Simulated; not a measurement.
These are results of DFT PBE, scalar-relativistic, plane waves, PAW, not measurements. All cells share a 420 eV cutoff and Γ-centred k meshes spaced at most about 0.3 Å⁻¹ (about 0.25 or finer for metals, 2π included). Spin is collinear in cells that carry moments; the others ran without spin or lost their moments.

Each guess is relaxed in cell and atoms at zero pressure, on a coarse mesh first where it starts far from rest and then on a converged one. The steps can't lower the symmetry of the start, but it can rise. Energies are static (0 K, no zero-point motion).

Two unrelaxed guesses for Li4SiN:

A.

```
Li Si N
1.0
     4.19586    0.00000    0.00000
    -2.09793    3.63372    0.00000
     0.00000    0.00000    4.98541
Li Si N
4 1 1
Direct
  0.17437 0.82563 0.00000
  0.17437 0.34874 0.00000
  0.65126 0.82563 0.00000
  0.00000 0.00000 0.50000
  0.33333 0.66667 0.50000
  0.66667 0.33333 0.00000
```

B.

```
Li Si N
1.0
     0.00000    3.20024    3.20024
     3.20024    0.00000    3.20024
     3.20024    3.20024    0.00000
Li Si N
4 1 1
Direct
  0.12500 0.62500 0.62500
  0.62500 0.62500 0.62500
  0.62500 0.12500 0.62500
  0.62500 0.62500 0.12500
  0.25000 0.25000 0.25000
  0.00000 0.00000 0.00000
```

Question: Do they relax into the same structure? If not, which is lower?

Answer: No. A ends lower, by 146 meV/atom. A: P-6m2 at 12.7 Å³/atom → P-6m2 at 14.0 Å³/atom; B: F-43m at 10.9 Å³/atom → F-43m at 12.7 Å³/atom. Counting Li or Si atoms around N (for each partner element, those within 1.25 times its shortest distance or 1.15 times the sum of covalent radii, where it is the nearest in units of that sum or under 1.3; the shortest distance is added where it exceeds 1.18 times the sum of covalent radii), the end of A has N 6 and the end of B has N 12 from 2.8 Å. End of A. Conventional cell: a = 4.469 Å, c = 4.871 Å. Around Li on a site of symmetry mm2 lie 2 Li at 2.16 Å, 2 N at 2.23 Å, 2 Li at 2.31 Å, 2 Si at 2.74 Å and 2 Li at 2.78 Å; Si is surrounded by 3 Li at 2.58 Å and 6 Li at 2.74 Å; N is surrounded by 6 Li at 2.23 Å; 1 more site not described. End of B. Conventional cell: a = 6.727 Å. Around Li lie 6 Li at 2.38 Å, 3 Si at 2.79 Å and 3 N at 2.79 Å; Si is surrounded by 12 Li at 2.79 Å and 4 N at 2.91 Å; N has 12 Li at 2.79 Å and 4 Si at 2.91 Å (long against the sum of covalent radii).

Ends held by symmetry can be saddle points. Neither end is the lowest form computed: that has space group P4/mmm (No. 123) and lies 0.72 eV/atom below the better end. Even the lowest of the cells shown lies +0.57 eV/atom against the elements. The magnetic state reached may not be the lowest. Some candidate types were left out of the draw beforehand, so a known form may be missing.
